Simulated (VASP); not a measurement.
Crystal: Cd2TeO.

```xyz
4
Lattice="3.5653 0.0000 0.0000 0.0000 3.5653 0.0000 0.0000 0.0000 7.3832" Properties=species:S:1:pos:R:3 pbc="T T T"
Cd    0.0000    0.0000    5.6587
Cd    0.0000    0.0000    1.7245
Te    1.7826    1.7826    0.0000
O     1.7826    1.7826    3.6916
```

The cell was built by a generator and needn't be a form met in nature.

```yaml
Program: VASP 6.6.1
Task: relaxation of cell and atoms
Functional: PBE
Potentials_or_basis: VASP PAW PBE potentials, release 64 (Cd, Te, O)
Cutoff: 520 eV
k_mesh: 4 × 4 × 2
Occupations: gaussian, width 0.15 eV
Spin: no spin polarisation
```

At the start: pressure -2.4 GPa; volume 23.46 Å³/atom.

Problem. Where does the relaxation end?

Solution. Over 16 steps the energy falls by 609.3 meV/atom and the volume is 19.31 Å³/atom (-17.7 %); space group P4/mmm (No. 123, to 0.05 Å).

The path:
| step | energy change (eV) | largest force (eV/Å) | pressure (GPa) | volume (Å³) |
| --- | --- | --- | --- | --- |
| 1 | 0.0000 | 2.1313 | -2.38 | 93.85 |
| 2 | -0.5522 | 2.0376 | -2.67 | 89.16 |
| 3 | -1.1328 | 0.0489 | 4.92 | 75.56 |
| 4 | -1.1733 | 1.4474 | -0.24 | 80.83 |
| 5 | -1.2316 | 1.1021 | 1.23 | 78.76 |
| 6 | -1.7655 | 0.0973 | 0.20 | 78.20 |
| 7 | 1.7182 | 17.9887 | 27.42 | 75.57 |
| 8 | -1.8004 | 1.1389 | 1.35 | 78.03 |
| 9 | -2.0475 | 1.2963 | 0.59 | 78.24 |
| 10 | -2.2411 | 1.7939 | 1.69 | 78.23 |
| 11 | -2.2482 | 1.7052 | 1.50 | 78.27 |
| 12 | -2.3477 | 1.0088 | 0.05 | 78.88 |
| 13 | -2.4115 | 0.2277 | -1.79 | 79.84 |
| 14 | -2.4138 | 0.0994 | -2.12 | 80.03 |
| 15 | -2.4309 | 0.0832 | -1.20 | 78.78 |
| 16 | -2.4374 | 0.0307 | 0.19 | 77.24 |

Final structure:
```yaml
crystal:
  lattice:
    - [3.19083, 0.00000, 0.00000]
    - [0.00000, 3.19083, 0.00000]
    - [0.00000, 0.00000, 7.58653]
  atoms:
    - { symbol: Cd, position: [0.00000, 0.00000, 0.68401] }
    - { symbol: Cd, position: [0.00000, 0.00000, 0.31599] }
    - { symbol: Te, position: [0.50000, 0.50000, 0.00000] }
    - { symbol: O, position: [0.50000, 0.50000, 0.50000] }
```

Caveat: the k mesh is coarse (spacing up to 0.44 Å⁻¹), so the values aren't converged; the volume moved by over 15 % at a fixed basis, so the end points are rough.

The PBE cell relaxation behind this (4 atoms in its input) needed 92 s (wall time) on one MPI rank of Intel Xeon Platinum 8559C (Emerald Rapids). Command: `mpirun -np 1 vasp_std > vasp.out`. The host was shared with other jobs, which can slow a run.
